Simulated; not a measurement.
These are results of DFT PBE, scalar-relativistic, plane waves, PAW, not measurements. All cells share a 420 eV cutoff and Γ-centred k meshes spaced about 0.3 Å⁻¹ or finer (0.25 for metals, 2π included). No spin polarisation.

Relaxed structures of Si4W, with energies over the first row. Coordination counts Si atoms around W (those within 1.25 times the shortest such distance or 1.15 times the sum of covalent radii, 1.27 where that leaves under three; a plus sign parts nearer from farther groups).

```
#    form            sites  V (Å³/atom)  coordination  ΔE (meV/atom)
1  I4/mmm  Si 4e, 4e; W 2a         14.1          W 10              0
2   I-42m      Si 8i; W 2a         16.3           W 8             52
3    Immm      Si 8l; W 2a         16.7         W 4+8             63
```

A further structure, relaxed alike:

```yaml
crystal:
  lattice:
    - [3.15218, -3.78309, 0.00000]
    - [3.15218, 3.78309, 0.00000]
    - [0.00000, 0.00000, 6.23782]
  atoms:
    - { symbol: Si, position: [0.50393, 0.76126, 0.14056] }
    - { symbol: Si, position: [0.49607, 0.23874, 0.14056] }
    - { symbol: Si, position: [0.23874, 0.49607, 0.85944] }
    - { symbol: Si, position: [0.76126, 0.50393, 0.85944] }
    - { symbol: Si, position: [0.00393, 0.26126, 0.35944] }
    - { symbol: Si, position: [0.73874, 0.99607, 0.64056] }
    - { symbol: Si, position: [0.99607, 0.73874, 0.35944] }
    - { symbol: Si, position: [0.26126, 0.00393, 0.64056] }
    - { symbol: W, position: [0.00000, 0.00000, 0.00000] }
    - { symbol: W, position: [0.50000, 0.50000, 0.50000] }
```

**Question.** Place it among the others.

**Answer.** It is the lowest, 96 meV/atom below row 1, with space group Ccce (No. 68) and 14.9 Å³/atom. Counting Si atoms around W, this cell has W 8+4 and row 1 has W 10. This cell holds Si–Si nets (shortest 2.36 Å); row 1 holds Si–Si bonds in all directions (shortest 2.43 Å). Si has 2 Si at 2.36–2.42 Å, 2 Si at 2.57–2.62 Å, 2 W at 2.58–2.66 Å, 2 Si at 2.80–2.83 Å and 1 W at 3.06 Å; W has 8 Si at 2.58–2.66 Å and 4 Si at 3.06 Å.

Even the lowest cell shown lies +0.07 eV/atom against the elements' standard structures at this level. For metals, differences of a few meV/atom aren't resolved. Spin–orbit coupling, which can matter for W, is left out. With atoms moved at random, the further cell came back. Row 1, row 2 and row 3 had no clear such test and can be saddle points. Some candidate types were left out of the draw beforehand, so a known form may be missing.

Wall times, where recorded: PBE cell relaxation (4 runs, 5 to 10 atoms), 31 to 97 s each on one thread; PBE phonon run, 5.7 min on 3 threads. They ran on Arm Neoverse V2. Launch command of the longest: `dft run input.yaml --threads 3 --pin off --max-ram 7680MiB --backend cpu --events-out ev --progress --plain --runs-dir out`. The times give a sense of scale, and aren't a controlled comparison. The hosts were shared with other jobs. The program was a development build.
